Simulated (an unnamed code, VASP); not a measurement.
# WSe2: VASP beside the unnamed code, part 2 of 2

One calculation is typed for both programs; each brings its own data sets. How far apart do they land? The structure shown is the end of the unnamed-code relaxation below.

VASP 6.6.1 and the unnamed code.

So far: The structure; the unnamed code: relaxation, PBE with D3(BJ); VASP: single point, PBE with D3(BJ).

**3. VASP: single point, PBE with D3(BJ) (continued)**

Level of this step: PBE with D3(BJ), no spin polarisation; plane waves and PAW (W, Se) (VASP).

Numbers of over 12 decimals in the logs are rounded to 6 here.

Parts of OUTCAR (step 3):

```text
ion  position               nearest neighbor table
   1  0.667  0.333  0.371-   4 2.54   4 2.54   4 2.54   3 2.54   3 2.54   3 2.54
   2  0.333  0.667  0.629-   5 2.54   5 2.54   5 2.54   6 2.54   6 2.54   6 2.54
   3  0.333  0.667  0.303-   1 2.54   1 2.54   1 2.54
   4  0.333  0.667  0.439-   1 2.54   1 2.54   1 2.54
   5  0.667  0.333  0.561-   2 2.54   2 2.54   2 2.54
   6  0.667  0.333  0.697-   2 2.54   2 2.54   2 2.54

  LATTYP: Found a hexagonal cell.
 ALAT       =     3.2820798339
 C/A-ratio  =     7.5626094599

 Subroutine GETGRP returns: Found 12 space group operations
 (whereof 12 operations were pure point group operations)

The static configuration has the point symmetry D_3d.

 Found     38 irreducible k-points:

   k-points           NKPTS =     38   k-points in BZ     NKDIM =     38   number of bands    NBANDS=     24

   dimension x,y,z NGX =    28 NGY =   28 NGZ =  200
   dimension x,y,z NGXF=    56 NGYF=   56 NGZF=  400

   ENCUT  =  600.0 eV  44.10 Ry    6.64 a.u.   6.56  6.56 49.57*2*pi/ulx,y,z

   NELECT =      36.0000    total number of electrons

 k-points in reciprocal lattice and weights: Automatic mesh
   0.00000000  0.00000000  0.00000000       0.003
   0.08333333 -0.00000000  0.00000000       0.021
   0.16666667  0.00000000  0.00000000       0.021
   0.25000000  0.00000000  0.00000000       0.021
   0.33333333 -0.00000000  0.00000000       0.021
   0.41666667 -0.00000000  0.00000000       0.021
   0.50000000  0.00000000  0.00000000       0.010
   0.08333333  0.08333333  0.00000000       0.021
   0.16666667  0.08333333  0.00000000       0.042
[...]
0.33333333  0.25000000  0.50000000       0.042
   0.33333333  0.33333333  0.50000000       0.007

 average (electrostatic) potential at core
       1 -45.5060       2 -45.5060       3 -58.0298       4 -58.0524       5 -58.0524
       6 -58.0298

 E-fermi :   0.9995

 k-point     1 :       0.0000    0.0000    0.0000
  band No.  band energies     occupation
    ...
     14      -0.9599      2.00000
     15      -0.9258      2.00000
     16      -0.9258      2.00000
     17      -0.3816      2.00000
     18       0.3570      2.00000
     19       3.1808      0.00000
     20       3.1808      0.00000
     21       3.2334      0.00000
     22       3.2334      0.00000
     23       3.3270      0.00000
    ...

 k-point     2 :       0.0833   -0.0000    0.0000
  band No.  band energies     occupation
    ...
     14      -1.1032      2.00000
     15      -0.9822      2.00000
     16      -0.8260      2.00000
     17      -0.3776      2.00000
     18       0.2309      2.00000
     19       2.9277      0.00000
     20       2.9668      0.00000
     21       2.9859      0.00000
     22       3.0501      0.00000
     23       3.1404      0.00000
    ...

 k-point     3 :       0.1667    0.0000    0.0000
  band No.  band energies     occupation
    ...
     14      -1.5183      2.00000
     15      -1.2409      2.00000
     16      -0.9184      2.00000
     17      -0.4676      2.00000
     18      -0.1989      2.00000
     19       2.2402      0.00000
     20       2.5180      0.00000
     21       2.7460      0.00000
     22       2.8328      0.00000
     23       2.9992      0.00000
    ...

 Edisp (eV)   -2.42359

  Total      -0.30667    -0.30667    -0.32384     0.00000     0.00000    -0.00000
  in kB      -2.12193    -2.12193    -2.24072     0.00000     0.00000    -0.00000
  external pressure =       -2.16 kB  Pullay stress =        0.00 kB

  energy-cutoff  :      600.00
  volume of cell :      231.55
      direct lattice vectors                 reciprocal lattice vectors
     3.282079834  0.000000000  0.000000000     0.304684849  0.175909880  0.000000000
    -1.641039917  2.842364513  0.000000000     0.000000000  0.351819760  0.000000000
     0.000000000  0.000000000 24.821088000     0.000000000  0.000000000  0.040288323

 POSITION                                       TOTAL-FORCE (eV/Angst)
 -----------------------------------------------------------------------------------
      1.64104      0.94745      9.20823         0.000000     -0.000000     -0.000621
     -0.00000      1.89491     15.61286         0.000000      0.000000      0.000621
     -0.00000      1.89491      7.52321         0.000000     -0.000000      0.043157
     -0.00000      1.89491     10.89257         0.000000     -0.000000     -0.040751
      1.64104      0.94745     13.92852        -0.000000      0.000000      0.040751
      1.64104      0.94745     17.29788        -0.000000      0.000000     -0.043157
 -----------------------------------------------------------------------------------
    total drift:                                0.000032     -0.000019      0.000000

  FREE ENERGIE OF THE ION-ELECTRON SYSTEM (eV)
  ---------------------------------------------------
  free  energy   TOTEN  =       -45.6970691681 eV

  energy  without entropy=      -45.6970691681  energy(sigma->0) =      -45.69706917

 total charge
# of ion       s       p       d       tot
------------------------------------------
    1        0.537   0.621   4.176   5.334
    2        0.537   0.621   4.176   5.334
    3        1.475   2.351   0.068   3.894
    4        1.477   2.349   0.070   3.897
    5        1.477   2.349   0.070   3.897
    6        1.475   2.351   0.068   3.894
--------------------------------------------------
tot          6.978  10.642   8.628  26.248

[... 3 further parts left out ...]
```

This run has no spin polarisation, so a moment on W, if there is one, isn't seen. The data set W keeps the semicore shell frozen, which is cheaper and a little less accurate.

**4. Side by side**

Known differences besides the potentials themselves: the data sets hold 92 valence electrons in the unnamed code (on its PAW soft_1 files) and 36 in VASP; the unnamed code's pressure holds a Pulay correction, VASP's none. Total energies have different zeros and are not compared.

The two programs side by side:

```csv
quantity,unnamed code,VASP,difference
pressure (GPa),-0.01,-0.22,+0.21
gap on the k mesh (eV),1.287,1.285,+0.002
```

The largest component of a force difference here is 43 meV/Å. A gap on the mesh is an upper bound, since the band edges may lie between its points; neither run holds spin-orbit coupling, which can move the band edges of a compound of W. Where the cell holds vacuum, a pressure given here is an average over it and none of the material.

**5. What the set-up changes**

Further runs change the set-up of one program: the unnamed code's method, potentials or start, or VASP's data sets, cutoff or form of LDA. The table gives the unnamed code less VASP for each quantity, since a change that brings one quantity closer may part another.

```csv
run,r.m.s. force difference (meV/Å),pressure (GPa),gap on the k mesh (eV)
as above,20,0.21,0.0015
VASP with the data sets W and Se_sv_GW and a cutoff of 620 eV,36,0.95,-0.0033
```

**6. Summary of results**

- r.m.s. force difference (single point, PBE with D3(BJ)): 20 meV/Å

In words: The r.m.s. force difference is 20 meV/Å (single point, PBE with D3(BJ)), beyond the 12 meV/Å picked in this series as the mark of a large difference. The data sets hold unlike numbers of valence electrons (92 in the unnamed code and 36 in VASP), so part of the differences may come from the potentials. Single point, PBE with D3(BJ), VASP with the data sets W and Se_sv_GW and a cutoff of 620 eV: r.m.s. force difference goes from 20 to 36 meV/Å; the difference in pressure goes from 0.21 to 0.95 GPa; the difference in gap on the k mesh goes from 0.0015 to -0.0033 eV. Such differences can come from data sets, numerical settings and the points named under the comparisons, not from the functional's error against experiment.

[Lines on the potential files, build, host, timing and source positions are cut from VASP's logs without a mark.]

[Logs are printed without paths, hosts, clocks, repeated set-up lines and the standing remarks that a program may print on its own settings, such as how far it seeks lower states.]

[Hosts, paths, dates, database ids (printed as entryN), source tags and the programs' standing remarks are cut or masked in the printed files.]

[VASP runs that did not converge can be left out without a line of their own.]
